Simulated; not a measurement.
InGaP2 (ordering on zincblende) by several functionals

All numbers come from an electronic-structure code. All values are calculated for a non-magnetic cell, which may be hypothetical.

The cell is InGaP2 as one 8-atom ordering (R3m) on the zincblende lattice; cell and atoms were relaxed with r2SCAN. Around Ga lie 4 P at 2.35–2.43 Å; around Ga lie 4 P at 2.37–2.43 Å; around In lie 4 P at 2.51–2.56 Å; around In lie 4 P at 2.50–2.54 Å; around P lie 4 Ga at 2.37–2.43 Å; around P lie 3 Ga at 2.43 Å and 1 In at 2.56 Å; around P lie 4 In at 2.51–2.54 Å; around P lie 1 Ga at 2.35 Å and 3 In at 2.50 Å.

Space group R3m:H (No. 160). a = 4.014 Å, b = 4.014 Å, c = 39.520 Å, α = 90.00°, β = 90.00°, γ = 120.00°
```csv
atom,site,symmetry,x,y,z
Ga,3a,3m,0.0000,0.0000,0.0024
Ga,3a,3m,0.6667,0.3333,0.0807
In,3a,3m,0.3333,0.6667,0.1639
In,3a,3m,0.0000,0.0000,0.2522
P,3a,3m,0.6667,0.3333,0.0208
P,3a,3m,0.3333,0.6667,0.0992
P,3a,3m,0.0000,0.0000,0.1880
P,3a,3m,0.6667,0.3333,0.2761
```

Relaxed lattice by functional, symmetry kept:

| functional | k mesh | a (Å) | c (Å) | volume (Å³/atom) |
| --- | --- | --- | --- | --- |
| PBE | 8×8×8 | 4.053 | 39.876 | 23.64 |
| r2SCAN | 6×6×6 | 4.014 | 39.520 | 22.98 |

Band edges at fixed r2SCAN geometry:
```tsv
level	k mesh	gap (eV)	kind	edges	least direct gap (eV)	rough cost
PBE	8×8×8	0.76	direct	Γ	0.76	100 core-seconds
PBE+SOC	8×8×8	0.73	direct	Γ	0.73	8 core-minutes
r2SCAN	8×8×8	1.20	direct	Γ	1.20	2.7 core-minutes
HSE06	4×4×4	1.62	direct	Γ	1.62	14 core-minutes
PBE0	4×4×4	2.26	direct	Γ	2.26	14 core-minutes
```
PBE, PBE+SOC: smearing of 0.02 eV; the others have fixed occupations.
Wave cutoffs: 420 eV, 500 eV (r2SCAN).
Costs come from shared machines and give only the order; PBE's includes the band path. The runs had 4 threads of Arm Neoverse V1, with other jobs on the host.

The HSE06 gap is direct at Γ: 1.62 eV. Spin-orbit coupling changes the PBE gap by -0.032 eV, to 0.73 eV.

r2SCAN covers 51 % of the step from PBE to HSE06, while HSE06 needs about 5 times r2SCAN's rough cost (on a coarser mesh). For gaps to 0.1 eV, spin-orbit coupling (up to 0.03 eV here) can be left out. All these functionals give a gap of the same kind, direct.

Only the levels marked +SOC include spin-orbit coupling.
